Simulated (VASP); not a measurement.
Set up this calculation in VASP 6.6.1, as the native input.

```yaml
Task: relaxation of the atoms
Functional: PBE
Potentials_or_basis: VASP PAW PBE potentials, release 54 (Sb)
Cutoff: 600 eV
k_mesh: 9 × 9 × 1
Occupations: fermi-dirac, width 0.05 eV
Spin: no spin polarisation
Dipole_correction: yes
Atoms_held_fixed_from_0: "[0]"
Further_INCAR_settings: ALGO = Normal; EDIFF = 1e-06; IBRION = 2; EDIFFG = -0.02; NSW = 40
```

The structure of Sb lies in POSCAR:

```
Sb
1.0
    3.1333400000      0.0000000000      0.0000000000
    0.0000000000      3.1333400000      0.0000000000
    0.0000000000      0.0000000000     31.3600000000
Sb
2
Selective dynamics
Direct
    0.0000000000      0.0000000000      0.2420100000  F F F
    0.0000000000      0.0000000000      0.3319700000  T T T
```

The cell was built by a generator and needn't be a form met in nature.

The input as run:

INCAR

```
SYSTEM = Sb
PREC     = Accurate       ! precision mode
ENCUT    = 600            ! plane-wave cutoff, eV
EDIFF    = 1E-6           ! SCF threshold, eV
ISMEAR   = -1             ! smearing method
SIGMA    = 0.05           ! smearing width, eV
LREAL    = .FALSE.        ! projectors in reciprocal space
LASPH    = .TRUE.         ! aspherical terms in the spheres
NELM     = 100            ! most SCF steps
ALGO     = Normal         ! electronic algorithm
ISIF     = 2              ! what is computed and relaxed
LWAVE    = .FALSE.        ! write WAVECAR
LCHARG   = .FALSE.        ! write CHGCAR
LDIPOL   = .TRUE.       
IDIPOL   = 3            
DIPOL    = 0.5 0.5 0.287
GGA      = PE             ! functional
IBRION   = 2              ! ionic algorithm
NSW      = 40             ! ionic steps
EDIFFG   = -0.02          ! ionic threshold
```

KPOINTS

```
Automatic mesh
0
G
  9 9 1
  0 0 0
```

Potentials or basis: VASP PAW PBE potentials, release 54 (Sb).

Launch:

```sh
$ cat potpaw_PBE.54/Sb/POTCAR > POTCAR
$ mpirun -np 1 vasp_std > vasp.out
```

It gave:

```yaml
Energy_gained_by_relaxing: 0.1 meV/atom
Ionic_steps: 3
Band_gap_on_the_k_mesh: none (metal or under the smearing width)
```

Wall time 2 min on 1 thread of Intel(R) Xeon(R) Platinum 8259CL CPU @ 2.50GHz (Skylake/Cascade Lake), on a shared host, peak memory 0.5 GiB.
